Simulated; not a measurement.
**In_Si in Si3N4 (P6_3/m): charge-transition levels and formation energies**

Aim: at which Fermi levels does In_Si in Si3N4 (P6_3/m) change its charge? The model is a cell of 126 host atoms with 1 Si taken out and 1 In put in.

Calculated with an electronic-structure code; place-levels on PBEsol runs: charge-transition levels and formation energies with image-charge correction and potential alignment at the atomic sites; PAW set soft_1.

## (1) Set-up

The cell holds 126 atoms: 53 Si, 72 N and 1 In. Its edges and angles: a = 13.206 Å, b = 13.206 Å, c = 8.731 Å, α = 90.0°, β = 90.0°, γ = 120.0°. It derives from Si3N4 (space group P6_3/m). Nearest the centre at fractional (0.353, 0.473, 0.583): In44 at 0.00 Å, N62 at 1.73 Å, N113 at 1.74 Å, N71 at 1.74 Å, N67 at 1.74 Å, Si86 at 2.91 Å, Si2 at 2.91 Å, Si56 at 3.00 Å.

Screening for the image-charge correction: ε∞ = (4.29, 4.29, 4.37), ε0 = (8.29, 8.29, 8.25), from a response run on this crystal (DFPT, PBEsol) at that run's own cell.

The cell's shortest repeat is 8.7 Å.

## (2) Charge states

A transition level is the Fermi level at which two charge states cost the same, so each charge needs its own total energy, at its own relaxed structure.

Each atom starts 0.05 Å or so off its site in a random direction: a symmetric start keeps its symmetry, and would miss off-centre moves and Jahn–Teller distortions. Forces are taken at one point at (¼, ¼, ¼). The cell holds 1 electron more than the neutral one, with a uniform background that keeps it neutral on the whole.

The sampling was tested on the host first: at the k-points planned (1x1x1 shifted 0.25 0.25 0.25) its energy lies 0.000 eV an atom from the dense-mesh value, under the bound of 0.02 eV set for this test; that bounds the host's error, not the defect's.

One state's input; the others differ in charge, spin, start and seed, and in occupations where the table says so.

Input file qm1.relax/input.yaml:

```yaml
crystal:
  lattice:
    - [11.43668588, 6.60297367, 0.0]
    - [-11.43668588, 6.60297367, 0.0]
    - [0.0, 0.0, 2.91025578]
  atoms:
    - { symbol: Si, position: [0.01950046, 0.80655545, 0.75] }
    - { symbol: Si, position: [0.3528338, 0.47322211, 0.75] }
    - { symbol: Si, position: [0.68616713, 0.13988878, 0.75] }
    - { symbol: Si, position: [0.21294502, 0.01950046, 0.25] }
    - { symbol: Si, position: [0.54627835, 0.68616713, 0.25] }
    - { symbol: Si, position: [0.87961168, 0.3528338, 0.25] }
    - { symbol: Si, position: [0.13988878, 0.45372165, 0.25] }
    - { symbol: Si, position: [0.47322211, 0.12038832, 0.25] }
    - { symbol: Si, position: [0.80655545, 0.78705498, 0.25] }
    - { symbol: Si, position: [0.19344455, 0.21294502, 0.75] }
    - { symbol: Si, position: [0.52677789, 0.87961168, 0.75] }
    - { symbol: Si, position: [0.86011122, 0.54627835, 0.75] }
    - { symbol: Si, position: [0.12038832, 0.6471662, 0.75] }
    - { symbol: Si, position: [0.45372165, 0.31383287, 0.75] }
    - { symbol: Si, position: [0.78705498, 0.98049954, 0.75] }
    - { symbol: Si, position: [0.31383287, 0.86011122, 0.25] }
    - { symbol: Si, position: [0.6471662, 0.52677789, 0.25] }
    - { symbol: Si, position: [0.98049954, 0.19344455, 0.25] }
    - { symbol: "N", position: [0.0, 0.66666667, 0.75] }
    - { symbol: "N", position: [0.33333333, 0.33333333, 0.75] }
    - { symbol: "N", position: [0.66666667, 0.0, 0.75] }
    - { symbol: "N", position: [0.0, 0.33333333, 0.25] }
    - { symbol: "N", position: [0.33333333, 0.0, 0.25] }
    - { symbol: "N", position: [0.66666667, 0.66666667, 0.25] }
    - { symbol: "N", position: [0.21345843, 0.45653274, 0.75] }
    - { symbol: "N", position: [0.54679176, 0.12319941, 0.75] }
    - { symbol: "N", position: [0.8801251, 0.78986608, 0.75] }
    - { symbol: "N", position: [0.09025902, 0.8801251, 0.25] }
    - { symbol: "N", position: [0.42359235, 0.54679176, 0.25] }
    - { symbol: "N", position: [0.75692569, 0.21345843, 0.25] }
    - { symbol: "N", position: [0.12319941, 0.57640765, 0.25] }
    - { symbol: "N", position: [0.45653274, 0.24307431, 0.25] }
    - { symbol: "N", position: [0.78986608, 0.90974098, 0.25] }
    - { symbol: "N", position: [0.21013392, 0.09025902, 0.75] }
    - { symbol: "N", position: [0.54346726, 0.75692569, 0.75] }
    - { symbol: "N", position: [0.87680059, 0.42359235, 0.75] }
    - { symbol: "N", position: [0.1198749, 0.21013392, 0.25] }
    - { symbol: "N", position: [0.45320824, 0.87680059, 0.25] }
    - { symbol: "N", position: [0.78654157, 0.54346726, 0.25] }
    - { symbol: "N", position: [0.24307431, 0.78654157, 0.75] }
    - { symbol: "N", position: [0.57640765, 0.45320824, 0.75] }
    - { symbol: "N", position: [0.90974098, 0.1198749, 0.75] }
  supercell: [1, 1, 3]
  defects: [{ substitution: { at: 43, symbol: In } }]
total_charge: -1
basis:
  ecutwfc: 420
  xc_grid: 2
hamiltonian:
  xc: pbesol
  pseudopotentials: { kind: paw, paw: { folder: soft_1 }, xc_functional: pbe }
kpoints:
  mp_grid: { grid: [1, 1, 1], shift: [0.25, 0.25, 0.25] }
scf:
  occupations: { method: fixed }
  max_iter: 60
output:
  forces: true
  charged_corrections: { epsilon: [4.29, 4.29, 4.37], static_epsilon: [8.29, 8.29, 8.25] }
relax:
  f_tol: 0.02
  max_steps: 80
  random_displacement: { amplitude: 0.05, seed: 1046 }
checkpoint:
  write: "../qm1.relax.run"
  compress: false
  write_wavefunctions: true
  write_every: 100000
```

The run is started by

```bash
dft run input.yaml --threads 4 --pin off --max-ram 15073MiB --backend cpu --events-out ev --progress --plain --runs-dir out
```

Defect states can disperse in a cell of this size, so the energy is taken again at a 2×2×2 shifted mesh, on the relaxed structure.

The run of this state that the levels use, under PBEsol:

Input file qm1.point/input.yaml:

```yaml
crystal:
  checkpoint: "../qm1.relax.run"
  host: checkpoint
total_charge: -1
basis:
  ecutwfc: 420
  xc_grid: 2
hamiltonian:
  xc: pbesol
  pseudopotentials: { kind: paw, paw: { folder: soft_1 }, xc_functional: pbe }
kpoints:
  mp_grid: { grid: [2, 2, 2], shift: [0.5, 0.5, 0.5] }
scf:
  occupations: { method: fermi_dirac, width: 0.01 }
  max_iter: 60
output:
  forces: true
  eigenvalues: true
  charged_corrections:
    epsilon: [4.29, 4.29, 4.37]
    static_epsilon: [8.29, 8.29, 8.25]
    defect_position: [0.352834, 0.473222, 0.583333]
  eigenstates: { localisation: true }
  populations: true
  band_densities: [{ bands: [v1, v1] }, { bands: [c1, c1] }]
  write_density: true
  write_potential: true
  volumetric_format: npy
checkpoint:
  read: "../qm1.relax.run"
  write: "../qm1.point.run"
  compress: false
  write_wavefunctions: false
  write_every: 100000
```

Relaxations under PBEsol at one point at (¼, ¼, ¼); times on 4 threads of Arm Neoverse V1, shared host:

| charge | moment (μB) | occupations | outcome | steps | largest displacement against the far atoms (Å) | time |
| --- | --- | --- | --- | --- | --- | --- |
| −1 | 0 | fixed | converged | 7 | 0.30 | 3.5 min |
| 0 | 1 | fixed | converged | 6 | 0.29 | 9.3 min |
| +1 | 0 | fixed | not converged | - | - | 96 s |
| +1 | 0 | fermi-dirac | converged | 8 | 0.29 | 5.3 min |
| +1 | 2 | fixed | converged | 8 | 0.29 | 11 min |

Single points under PBEsol at a 2×2×2 shifted mesh; times on 4 threads of Arm Neoverse V1, shared host:

| charge | moment (μB) | occupations | outcome | time |
| --- | --- | --- | --- | --- |
| −1 | 0 | fermi-dirac | converged | 3.8 min |
| 0 | 1 | fermi-dirac | converged | 11 min |
| +1 | 0 | fermi-dirac | converged | 5.1 min |
| +1 | 2 | fermi-dirac | converged | 10 min |

Distances (Å) from In44 to the nearest atoms after relaxation with PBEsol:

| charge | moment (μB) | 1. | 2. | 3. | 4. | 5. | 6. |
| --- | --- | --- | --- | --- | --- | --- | --- |
| −1 | 0 | N 2.00 | N 2.00 | N 2.02 | N 2.03 | Si 2.94 | Si 2.94 |
| 0 | 1 | N 2.00 | N 2.00 | N 2.03 | N 2.03 | Si 2.94 | Si 2.95 |
| +1 | 0 | N 2.00 | N 2.00 | N 2.03 | N 2.04 | Si 2.94 | Si 2.95 |
| +1 | 2 | N 2.00 | N 2.00 | N 2.04 | N 2.04 | Si 2.94 | Si 2.94 |

## (3) place-levels, PBEsol

A charged cell interacts with its images and the background, and its potential has another zero than the host's. place-levels removes the first by a point-charge model, screened by the static dielectric constant since the ions have relaxed around the charge, and the second by comparing potentials at atoms far from the defect.

The host is a run of the defect-free crystal in the same cutoffs, grids and k-points, so that basis and sampling errors cancel in part in the differences. Its band edges come from a run of the primitive cell that searches the zone for them. The host is run in a cell of 42 atoms on a matching mesh. Chemical potentials are energies per atom of Si (diamond) and In (body-centred tetragonal), run with the same functional and cutoff.

Input file levels.point.yaml:

```yaml
host:
  run: host.point.run
  levels_from: { run: edges.point.run }
states: [qm1.point.run, q0_M1.point.run, qp1.point.run, qp1_M2.point.run]
geometry_from:
  qm1.point.run: qm1.relax.run
  q0_M1.point.run: q0_M1.relax.run
  qp1.point.run: qp1.relax_smeared.run
  qp1_M2.point.run: qp1_M2.relax.run
  host.point.run: host.relax.run
chemical_potentials:
  Si:
    energy: -621.49341
    dataset: <sha256 of the dataset>
  In:
    energy: -5525.471333
    dataset: <sha256 of the dataset>
epsilon: [4.29, 4.29, 4.37]
static_epsilon: [8.29, 8.29, 8.25]
vertical:
  - { from: qm1.point.run, to: qm1.point_neutral.run }
  - { from: qp1.point.run, to: qp1.point_neutral.run }
  - { from: qp1_M2.point.run, to: qp1_M2.point_neutral.run }
```

The run is started by

```bash
dft place-levels levels.point.yaml -- --threads 4 --pin off --max-ram 15073MiB
```

Numbers of over 12 decimals in the logs are rounded to 6 here.

The program printed:

```text
[... repeated set-up lines and file paths are left out, and long positions are rounded to six places ...]
(+1/0) 0.000 eV above the valence edge (-0.255 eV without the band-filling correction), 4.186 eV under the conduction edge
(0/-1) 0.108 eV above the valence edge, 4.078 eV under the conduction edge
formation energy of charge +1: +6.001 eV with the Fermi level at the valence edge
formation energy of charge 0: +6.001 eV with the Fermi level at the valence edge
formation energy of charge -1: +6.109 eV with the Fermi level at the valence edge
vertical -1 to 0: no energy, since no alignment is typed
  the change from vertical[0].from (qm1.point.run) to vertical[0].to (qm1.point_neutral.run): by its potential at epsilon [4.29, 4.29, 4.37] it stands at 0.314 0.386 0.583, with an rms radius of about 5.8 Å (3.6 3.3 3.1 Å across the planes of the cell's [...]
vertical +1 to 0: no energy, since no alignment is typed
  the change from vertical[1].from (qp1.point.run) to vertical[1].to (qp1.point_neutral.run): by its potential at epsilon [4.29, 4.29, 4.37] it is spread over the cell along a vector, with an rms radius of about 7.9 Å (5.3 4.1 4.2 Å across the planes of the [...]
vertical +1 to 0: no energy, since no alignment is typed
  the change from vertical[2].from (qp1_M2.point.run) to vertical[2].to (qp1_M2.point_neutral.run): by its potential at epsilon [4.29, 4.29, 4.37] it stands at 0.197 0.430 0.582, with an rms radius of about 5.9 Å (3.9 3.3 3.1 Å across the planes of the cell's [...]
  edges by pbesol of host.levels_from (edges.point.run), its mesh sampled to repeats of 26.19 Å (the valence edge +0.130 eV and the conduction edge -0.336 eV from those of the host's own run), gap 4.186 eV; the host is sampled to repeats of 26.41 Å
  the defect's cells are sampled to repeats of 26.41 Å, like sampling
  charge +1: -65870.2328 eV with its correction of +0.208 eV, at epsilon [8.29, 8.29, 8.25], aligned at sites: -0.0107 eV, mean over 89 atomic sites at or beyond 4.37 Å from the defect at [0.3528, 0.4732, 0.5833], with +0.000548 for the charge's moments and [...]
  states[2] (qp1.point.run): levels filled in part (TS 0.008 eV): its energy is of no whole electron's
  charge 0: +0.000 eV for its dipole among its images, +0.000 omitted
  states[1] (q0_M1.point.run): levels filled in part (TS 0.007 eV): its energy is of no whole electron's
  charge -1: -65854.1362 eV with its correction of +0.080 eV, at epsilon [8.29, 8.29, 8.25], aligned at sites: +0.1383 eV, mean over 89 atomic sites at or beyond 4.37 Å from the defect at [0.3528, 0.4732, 0.5833], with +0.000000 for the charge's moments and [...]
  charge +1: states[3] (qp1_M2.point.run) stands 0.040 eV higher, with a moment of 2.00 μB against 0.00
  states[3] (qp1_M2.point.run): levels filled in part (TS 0.001 eV): its energy is of no whole electron's
  of states[2] (qp1.point.run): it parts from the run at its places by a charge that spreads by about 4.2 Å along one vector (1.5 Å or more is wide), by its potential at epsilon [4.29, 4.29, 4.37], taken for that of held ions (one typed too small widens it), [...]
  of states[1] (q0_M1.point.run): its displacements don't fall off away from the defect: farther atoms stand 0.026 Å off the host's places. [...]
  of states[0] (qm1.point.run): it parts from the run at its places by a charge that spreads by about 3.1 Å along one vector (1.5 Å or more is wide), by its potential at epsilon [4.29, 4.29, 4.37], taken for that of held ions (one typed too small widens it), [...]
  of states[3] (qp1_M2.point.run): it parts from the run at its places by a charge that spreads by about 3.1 Å along one vector (1.5 Å or more is wide), by its potential at epsilon [4.29, 4.29, 4.37], taken for that of held ions (one typed too small widens [...]
  of vertical[0].from (qm1.point.run): it parts from the run at its places by a charge that spreads by about 3.1 Å along one vector (1.5 Å or more is wide), by its potential at epsilon [4.29, 4.29, 4.37], taken for that of held ions (one typed too small [...]
  vertical[0].to (qm1.point_neutral.run): levels filled in part (TS 0.003 eV): its energy is of no whole electron's
  of vertical[0].to (qm1.point_neutral.run): its moments are held at its close (magnetization.spin_locking), by a field of 0.005 eV a Bohr magneton, and its energy and levels are of the state that this holds: a run that lets them go can end lower
  vertical[1].from (qp1.point.run): levels filled in part (TS 0.008 eV): its energy is of no whole electron's
  of vertical[1].from (qp1.point.run): its displacements don't fall off away from the defect: farther atoms stand 0.026 Å off the host's places. [...]
  vertical[1].to (qp1.point_neutral.run): levels filled in part (TS 0.007 eV): its energy is of no whole electron's
  of vertical[1].to (qp1.point_neutral.run): its displacements don't fall off away from the defect: farther atoms stand 0.026 Å off the host's places. [...]
  vertical[2].from (qp1_M2.point.run): levels filled in part (TS 0.001 eV): its energy is of no whole electron's
  of vertical[2].from (qp1_M2.point.run): its displacements don't fall off away from the defect: farther atoms stand 0.026 Å off the host's places. [...]
  vertical[2].to (qp1_M2.point_neutral.run): levels filled in part (TS 0.007 eV): its energy is of no whole electron's
  of vertical[2].to (qp1_M2.point_neutral.run): its displacements don't fall off away from the defect: farther atoms stand 0.026 Å off the host's places. [...]
```

Elapsed: 0.72 s, on 4 threads of Arm Neoverse V1, shared host.

Levels between the charges placed, in eV above the valence top:

|  | gap (eV) | (+1/0) | (0/−1) |
| --- | --- | --- | --- |
| PBEsol | 4.19 | 0.00 | 0.11 |

Corrections by state:

| charge | moment (μB) | image terms and alignment (eV) | band filling (eV) | ε used | over the lowest of its charge, as the program ranks them, band filling apart (eV) |
| --- | --- | --- | --- | --- | --- |
| +1 | 0.0 | 0.208 | -0.255 | principal values (8.25, 8.29, 8.29) | 0.000 |
| 0 | 1.0 | 0.000 | - | - | 0.000 |
| −1 | 0.0 | 0.080 | - | principal values (8.25, 8.29, 8.29) | 0.000 |
| +1 | 2.0 | 0.223 | - | principal values (8.25, 8.29, 8.29) | 0.040 |

The charged structures listed were also run neutral, and place-levels reads from each pair, by the potential or the spins, how wide the charge is by which they differ; that can be the carrier of either run.

| charge | rms radius (Å) | spread where it is widest against the cell (Å) | wide from (Å) | reading |
| --- | --- | --- | --- | --- |
| +1 | 7.9 | 4.22 | 1.51 | wide |
| −1 | 5.8 | 3.05 | 1.51 | wide |

The neutral runs of these pairs need not share the spin of the lowest neutral state, and very wide values only mean spread over the cell.

From the program's caveats on the states, each cut to its opening words:

- charge +1: it parts from the run at its places by a charge that spreads by about 4.2 Å along one vector (1.5 Å or more is wide), by its potential at epsilon [4.29, 4.29, [...]
- charge +1: a band-filling correction moves a carrier to the host's band edge, which changes its energy by -0.255 eV
- charge +1: its alignment with the host at atomic sites is doubtful: the mean over the far sites moves by +0.0658 eV from their farther parts to their nearer, more than [...]
- charge +1, 0 (1 μB), +1 (2 μB): its displacements don't fall off away from the defect: farther atoms stand 0.026 Å off the host's places
- charge −1, +1 (2 μB): it parts from the run at its places by a charge that spreads by about 3.1 Å along one vector (1.5 Å or more is wide), by its potential at epsilon [4.29, 4.29, [...]
- charge +1 (2 μB): its alignment with the host at atomic sites is doubtful: the mean over the far sites moves by +0.0562 eV from their farther parts to their nearer, more than [...]
- charge +1 (2 μB): its moments are held at its close (magnetization.spin_locking), by a field of 0.036 eV a Bohr magneton, and its energy and levels are of the state that this [...]

The host's formation energy from the elements is -1.218 eV per atom; it sets how far the chemical potentials can move.

Limit set by the element alone; other compounds of these elements are not counted. Chemical potentials from the elements' reference states: N 0.00 eV, Si -2.84 eV, In 0.00 eV. Formation energy by charge state (N-rich; gap 4.19 eV):

| charge | at valence top (eV) | at conduction bottom (eV) | correction included (eV) |
| --- | --- | --- | --- |
| +1 | 3.16 | 7.35 | -0.05 |
| 0 | 3.16 | 3.16 | 0.00 |
| −1 | 3.27 | -0.92 | 0.08 |

```csv
Fermi level (eV),lowest formation energy (eV)
0.00,3.16
0.38,2.89
0.76,2.51
1.14,2.13
1.52,1.75
1.90,1.37
2.28,0.98
2.67,0.60
3.05,0.22
3.43,-0.16
3.81,-0.54
4.19,-0.92
```

Limit set by the element alone; other compounds of these elements are not counted. Chemical potentials from the elements' reference states: Si 0.00 eV, N -2.13 eV, In 0.00 eV. Formation energy by charge state (Si-rich; gap 4.19 eV):

| charge | at valence top (eV) | at conduction bottom (eV) | correction included (eV) |
| --- | --- | --- | --- |
| +1 | 6.00 | 10.19 | -0.05 |
| 0 | 6.00 | 6.00 | 0.00 |
| −1 | 6.11 | 1.92 | 0.08 |

Fermi level (eV), lowest formation energy (eV) and a bar from the least value:
```
     0.00       6.00 ##############################
     0.38       5.73 ############################
     0.76       5.35 #########################
     1.14       4.97 ######################
     1.52       4.59 ####################
     1.90       4.21 #################
     2.28       3.82 ##############
     2.67       3.44 ###########
     3.05       3.06 ########
     3.43       2.68 ######
     3.81       2.30 ###
     4.19       1.92
```

## (4) Summary of results

| Quantity | Value |
| --- | --- |
| gap of the host | 4.19 eV (PBEsol) |
| level (plus 1/0) | 0.00 eV above the valence top (-0.26 eV above the valence top without the band-filling term) |
| level (0/minus 1) | 0.11 eV above the valence top |
| lowest of the charges placed, just above the valence top (0.02 eV) | 0 |
| lowest of the charges placed, just below the conduction bottom (0.02 eV) | −1 |
| lowest formation energy at mid-gap of the charges run, N-rich | 1.17 eV |
| lowest formation energy at mid-gap of the charges run, Si-rich | 4.02 eV |

What this shows: Of the charges placed (−1, 0 and +1), the lowest changes at 0.11 eV (0/−1) above the valence top, in a gap of 4.19 eV. (0/−1) lies 0.11 eV from a band edge, less than the doubt on such levels. Charges below −1 were not placed, so these runs say nothing of levels that involve them. States placed: +1 at 0 μB and 2 μB; 0 at 1 μB; −1 at 0 μB. Other spin states or structures, where not listed, weren't placed. The program finds carriers beyond a band edge of the host and adds a band-filling term at charge +1 (-0.26 eV); steps to such a charge show no bound level, and a defect level inside a band would be read the same way. In is taken at its element; compounds, which aren't counted here, bound the chemical potentials and would shift these formation energies. The program doubts the alignment of potentials for at least one state, a sign that the cell is small. Keep in mind: the images are only 8.7 Å apart; PBEsol makes the gap too small and tends to spread out bound carriers; where a gas molecule sets a chemical potential or the host's formation energy, its binding is uncorrected; spin–orbit coupling, which can matter with heavy atoms, is left out; force components of up to 0.17 eV/Å remain in a run at the final settings.

[Logs are printed without paths, hosts, clocks, repeated set-up lines and the standing remarks that a program may print on its own settings, such as how far it seeks lower states.]

[Hosts, paths, dates, database ids (printed as entryN), source tags and the programs' standing remarks are cut or masked in the printed files.]

[Where a table of states has a column of steps, it counts the stored structures, which are thinned; the runs took as many ionic steps or more.]

[A defect's name tells the site on which it was built; relaxed atoms can leave that site.]

[For some hosts the program warned that the k-mesh of the response run may be too coarse for force constants and the static dielectric constant; such warnings are not shown here.]
